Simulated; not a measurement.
The calculation used an electronic-structure code, DFT PBE, scalar-relativistic, plane waves, PAW. Settings: cutoff 420 eV, Γ-centred meshes spaced at most about 0.3 Å⁻¹, and about 0.25 Å⁻¹ or finer for metals (2π included), Gaussian smearing. No spin polarisation.

All energies are static (0 K, no zero-point motion).

Two forms of Sc2InSbAs2 were relaxed alike.

A.

```xyz
6
Lattice="5.3888 0.0000 0.0000 0.0000 5.3888 0.0000 0.0000 0.0000 6.4121" Properties=species:S:1:pos:R:3 pbc="T T T"
Sc    2.6944    0.0000    0.0000
Sc    0.0000    2.6944    0.0000
In    0.0000    0.0000    3.2060
Sb    0.0000    0.0000    0.0000
As    2.6944    2.6944    5.1661
As    2.6944    2.6944    1.2460
```

B.

```xyz
6
Lattice="4.6535 0.0000 0.0000 -2.3267 4.0300 0.0000 0.0000 0.0000 11.4702" Properties=species:S:1:pos:R:3 pbc="T T T"
Sc    0.0000    2.6867    8.5066
Sc    0.0000    2.6867    2.9635
In    2.3267    1.3433    0.0000
Sb    0.0000    2.6867    0.0000
As    2.3267    1.3433    8.2878
As    2.3267    1.3433    3.1823
```

Question: Which would you expect to be lower, and how large is the difference?

Answer: A is lower, by 19 meV/atom. A has space group P4/mmm (No. 123), 31.0 Å³/atom and no gap on its mesh; B has space group P-6m2 (No. 187), 35.9 Å³/atom and a gap of 0.16 eV. Counting As or Sb atoms around In and Sc (for each partner element, those within 1.25 times its shortest distance or 1.15 times the sum of covalent radii, where it is the nearest in units of that sum or under 1.3; a plus sign parts groups by distance over the sum of covalent radii), A has Sc 2+4, In 2 and B has Sc 4, In 3+2. A holds As–As pairs (shortest 2.49 Å); in B the shortest As–As distance is 4.65 Å. In A, Sc has 2 Sb at 2.69 Å and 4 As at 2.97 Å; around In lie 2 Sb at 3.21 Å; Sb is surrounded by 4 Sc at 2.69 Å and 2 In at 3.21 Å; As is surrounded by 1 As at 2.49 Å and 4 Sc at 2.97 Å. In B, Sc is surrounded by 3 As at 2.70 Å and 1 Sb at 2.96 Å; In is surrounded by 3 Sb at 2.69 Å and 2 As at 3.18 Å; around Sb lie 3 In at 2.69 Å and 2 Sc at 2.96 Å; around As lie 3 Sc at 2.70 Å and 1 In at 3.18 Å. Both come from invented guesses.

The k mesh leaves some 4 meV/atom of noise in the energy of each metallic cell. Weakly bound directions are ill-defined at this level, which has no dispersion term (P-6m2), and this can change margins and order among such cells. Spin–orbit coupling, which can matter for Sb, is left out. Kohn–Sham gaps at this level usually fall short of measured ones. The missing spin–orbit coupling can work the other way here. Cells relaxed within their symmetry can be saddle points.
